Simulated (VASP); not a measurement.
**BeSe in VASP 6.6.1, single-point calculation**

INCAR

```
NELM = 120
LASPH = .TRUE.
EDIFF = 1E-7
SIGMA = 0.1
IBRION = -1
LWAVE = .FALSE.
ISIF = 2
LREAL = .FALSE.
ISMEAR = -5
LCHARG = .FALSE.
PREC = Accurate
ENCUT = 520
NSW = 0
NBANDS = 11
METAGGA = MS2
```

KPOINTS

```
KPOINTS created by Atomic Simulation Environment
0
Gamma
8 8 8
0 0 0
```

POSCAR

```
Be Se
 1.0000000000000000
    -0.0000000000000000    2.5810353740689878    2.5810353740689878
     2.5810353740689878    0.0000000000000000    2.5810353740689878
     2.5810353740689878    2.5810353740689878    0.0000000000000000
 Be  Se
   1   1
Cartesian
  0.0000000000000000  0.0000000000000000  0.0000000000000000
  1.2905176870344939  1.2905176870344939  1.2905176870344939
```

The recommended PBE PAW datasets give the neutral cell 8 valence electrons.

Command

```
mpirun -np 1 vasp_std
```

OSZICAR

```
N       E                     dE             d eps       ncg     rms          rms(c)
DAV:   1     0.917378368136E+01    0.91738E+01   -0.33546E+03   638   0.569E+02
DAV:   2    -0.163318808011E+02   -0.25506E+02   -0.24632E+02   862   0.102E+02
DAV:   3    -0.172964353910E+02   -0.96455E+00   -0.96308E+00   831   0.200E+01
DAV:   4    -0.172989843960E+02   -0.25490E-02   -0.25488E-02   750   0.114E+00
DAV:   5    -0.172989891913E+02   -0.47953E-05   -0.47952E-05   782   0.542E-02    0.526E+00
DAV:   6    -0.111609113321E+02    0.61381E+01   -0.21989E+00   638   0.119E+01    0.227E+00
DAV:   7    -0.111641584539E+02   -0.32471E-02   -0.69783E-02   780   0.178E+00    0.132E+00
DAV:   8    -0.112021584119E+02   -0.38000E-01   -0.12272E-01   661   0.260E+00    0.355E-01
DAV:   9    -0.112032269022E+02   -0.10685E-02   -0.39270E-03   853   0.469E-01    0.230E-01
DAV:  10    -0.112032769347E+02   -0.50033E-04   -0.13365E-03   710   0.220E-01    0.497E-02
DAV:  11    -0.112034138451E+02   -0.13691E-03   -0.50592E-04   757   0.138E-01    0.926E-02
DAV:  12    -0.112033876238E+02    0.26221E-04   -0.12022E-04   703   0.613E-02    0.769E-03
DAV:  13    -0.112033896073E+02   -0.19835E-05   -0.50435E-06   770   0.162E-02    0.561E-03
DAV:  14    -0.112033896555E+02   -0.48185E-07   -0.18560E-07   798   0.319E-03
   1 F= -.11203390E+02 E0= -.11203390E+02  d E =0.000000E+00
```

From OUTCAR

```
k-points           NKPTS =     29   k-points in BZ     NKDIM =     29   number of bands    NBANDS=     11

   NELECT =       8.0000    total number of electrons

   dimension x,y,z NGX =    28 NGY =   28 NGZ =   28
   dimension x,y,z NGXF=    56 NGYF=   56 NGZF=   56

  energy-cutoff  :      520.00
  volume of cell :       34.39
      direct lattice vectors                 reciprocal lattice vectors
     0.000000000  2.581035374  2.581035374    -0.193720708  0.193720708  0.193720708
     2.581035374  0.000000000  2.581035374     0.193720708 -0.193720708  0.193720708
     2.581035374  2.581035374  0.000000000     0.193720708  0.193720708 -0.193720708

 k-points in reciprocal lattice and weights: KPOINTS created by Atomic Simulation Env
   0.00000000  0.00000000  0.00000000       0.002
   0.12500000  0.00000000  0.00000000       0.016
   0.25000000  0.00000000  0.00000000       0.016
   0.37500000  0.00000000  0.00000000       0.016
   0.50000000  0.00000000  0.00000000       0.008
   0.12500000  0.12500000  0.00000000       0.012
   0.25000000  0.12500000  0.00000000       0.047
   0.37500000  0.12500000  0.00000000       0.047
   ...

 E-fermi :   3.0289

 k-point     1 :       0.0000    0.0000    0.0000
  band No.  band energies     occupation
      1     -11.0158      2.00000
      2       2.9501      2.00000
      3       2.9501      2.00000
      4       2.9501      2.00000
      5       8.0792      0.00000
      6       8.6296      0.00000
      7       8.6296      0.00000
      8       8.6296      0.00000
      9      15.4372      0.00000
     10      16.1298      0.00000
     11      16.1298      0.00000

 k-point     2 :       0.1250    0.0000    0.0000
  band No.  band energies     occupation
      1     -10.8592      2.00000
      2       1.7046      2.00000
      3       2.7507      2.00000
      4       2.7507      2.00000
      5       8.1937      0.00000
      6       8.9793      0.00000
      7       8.9793      0.00000
      8       9.7763      0.00000
      9      15.1420      0.00000
     10      15.1420      0.00000
     11      15.6208      0.00000

 k-point     3 :       0.2500    0.0000    0.0000
  band No.  band energies     occupation
      1     -10.4335      2.00000
      2      -0.3742      2.00000
      3       2.3498      2.00000
      4       2.3498      2.00000
      5       8.0773      0.00000
      6       9.5303      0.00000
      7       9.5303      0.00000
      8      11.9385      0.00000
      9      14.8070      0.00000
     10      14.8070      0.00000
     11      15.4815      0.00000

 k-point     4 :       0.3750    0.0000    0.0000
  band No.  band energies     occupation
      1      -9.9095      2.00000
      2      -2.0438      2.00000
      3       2.0233      2.00000
      4       2.0233      2.00000
      5       7.9561      0.00000
      6       9.6309      0.00000
      7       9.6309      0.00000
      8      13.2493      0.00000
      9      15.9140      0.00000
     10      16.1247      0.00000
     11      16.1247      0.00000

 k-point     5 :       0.5000    0.0000    0.0000
  band No.  band energies     occupation
      1      -9.6470      2.00000
      2      -2.7044      2.00000
      3       1.9033      2.00000
      4       1.9033      2.00000
      5       7.9088      0.00000
      6       9.5730      0.00000
      7       9.5730      0.00000
      8      13.4180      0.00000
      9      17.0127      0.00000
     10      17.9891      0.00000
     11      17.9891      0.00000

 ...

  Total       -0.2328227     -0.2328227     -0.2328227      0.0000000     -0.0000000      0.0000000
  in kB      -10.8473596    -10.8473596    -10.8473596      0.0000000     -0.0000000      0.0000000
  external PRESSURE =     -10.8473596 kB  Pullay stress =       0.0000000 kB

 POSITION                                       TOTAL-FORCE (eV/Angst)
 -----------------------------------------------------------------------------------
      0.00000      0.00000      0.00000         0.000000      0.000000      0.000000
      1.29052      1.29052      1.29052        -0.000000     -0.000000     -0.000000
 -----------------------------------------------------------------------------------
    total drift:                               -0.000001     -0.000001     -0.000001

  FREE ENERGIE OF THE ION-ELECTRON SYSTEM (eV)
  ---------------------------------------------------
  free  energy   TOTEN  =       -11.2033896555 eV

  energy  without entropy=      -11.2033896555  energy(sigma->0) =      -11.20338966
```

It converged. Results: gap between bands v and c on the k mesh 3.13 eV; least direct gap on the k mesh 5.13 eV; pressure -1.1 GPa. Band v is the last that the valence electrons fill when counted band by band, and c is the next.

On sound settings PBE gives a gap of 2.64 eV on its mesh and a pressure of 0.9 GPa for the intended cell.

The run took about 35 s on one core of a shared host (Intel Xeon Platinum 8488C) and held 0.16 GiB at most.
